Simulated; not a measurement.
Computed with an electronic-structure code, DFT PBE, scalar-relativistic, plane waves, PAW. All cells share a 420 eV cutoff and Γ-centred k meshes spaced at most about 0.3 Å⁻¹ (about 0.25 or finer for metals, 2π included). No spin polarisation.

These are static total energies at zero pressure.

Two forms of ZrMo₃C were relaxed alike.

1.

```cif
data_structure
_symmetry_space_group_name_H-M 'P4/mmm'
_symmetry_Int_Tables_number 123
_cell_length_a 3.2830
_cell_length_b 3.2830
_cell_length_c 7.0093
_cell_angle_alpha 90.000
_cell_angle_beta 90.000
_cell_angle_gamma 90.000
_cell_volume 75.55
loop_
_atom_site_label
_atom_site_type_symbol
_atom_site_symmetry_multiplicity
_atom_site_Wyckoff_symbol
_atom_site_fract_x
_atom_site_fract_y
_atom_site_fract_z
_atom_site_occupancy
Zr1 Zr 1 a 0.00000 0.00000 0.00000 1
Mo1 Mo 2 h 0.50000 0.50000 0.70856 1
Mo2 Mo 1 b 0.00000 0.00000 0.50000 1
C1 C 1 c 0.50000 0.50000 0.00000 1
```

2.

```cif
data_structure
_symmetry_space_group_name_H-M 'P4/nmm:1'
_symmetry_Int_Tables_number 129
_cell_length_a 3.2615
_cell_length_b 3.2615
_cell_length_c 14.0215
_cell_angle_alpha 90.000
_cell_angle_beta 90.000
_cell_angle_gamma 90.000
_cell_volume 149.15
loop_
_atom_site_label
_atom_site_type_symbol
_atom_site_symmetry_multiplicity
_atom_site_Wyckoff_symbol
_atom_site_fract_x
_atom_site_fract_y
_atom_site_fract_z
_atom_site_occupancy
Zr1 Zr 2 c 0.00000 0.50000 0.91905 1
Mo1 Mo 2 c 0.50000 0.00000 0.55182 1
Mo2 Mo 2 c 0.50000 0.00000 0.76778 1
Mo3 Mo 2 c 0.50000 0.00000 0.32937 1
C1 C 2 c 0.50000 0.00000 0.91562 1
```

Question: Which would you expect to be lower, and how large is the difference?

Answer: Cell 2 is lower, by 37 meV/atom. Cell 1 has space group P4/mmm (No. 123), 15.1 Å³/atom and no gap on its mesh; cell 2 has space group P4/nmm (No. 129), 14.9 Å³/atom and no gap. Counting Mo or Zr atoms around C (for each partner element, those within 1.25 times its shortest distance or 1.15 times the sum of covalent radii, where it is the nearest in units of that sum or under 1.3), cell 1 and cell 2 both have C 6. Both come from invented guesses.

Cells relaxed within their symmetry can be saddle points.
